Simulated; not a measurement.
# Structures of CsK₂: which is lowest?

Plane-wave DFT with scalar-relativistic PAW potentials, cutoff 420 eV, Γ-centred meshes chosen by cell and gap, Gaussian smearing with energies taken to zero width. Every cell was relaxed (cell and atoms) in a run of its own, within the symmetry of its start. Functional: PBE.

Relaxed structures (starts from databases or built by putting these elements on another compound's sites):
A. I4/mmm, 3 atoms in the computed cell, a = 5.570 Å, c = 16.882 Å; sites (symmetry × multiplicity) K 4mm × 4, Cs 4/mmm × 2; start: built
B. P6/mmm, 3 atoms in the computed cell, a = 7.884 Å, c = 4.938 Å; sites (symmetry × multiplicity) K -6m2 × 2, Cs 6/mmm × 1; start: built

**Question.** Rank them by energy. Could pressure change the order?

**Answer.**
| structure | group | E − E(lowest) (meV/atom) | V (Å³/atom) | gap on mesh (eV) |
| --- | --- | --- | --- | --- |
| A | I4/mmm | 0.0 | 87.28 | 0.00 |
| B | P6/mmm | 6.5 | 88.60 | 0.00 |

A is lowest, 7 meV/atom under B. The lowest is also the densest of these, so pressure wouldn't bring one of the others in at first order. Other structures may lie lower than all of these, and vibrations aren't counted.

Spin-orbit coupling is left out, which matters for the bands of heavy elements.

Timing: of two timed runs behind this (PBE cell relaxation; inputs of 3 atoms), the shorter took 41 s of wall time and the longer 4.7 min, on one thread of Arm Neoverse V2. Launch command: `dft run input.yaml --threads 1 --pin off --max-ram 2560MiB --backend cpu --events-out ev --progress --plain --runs-dir out`. The hosts were shared, and the program was a development build.
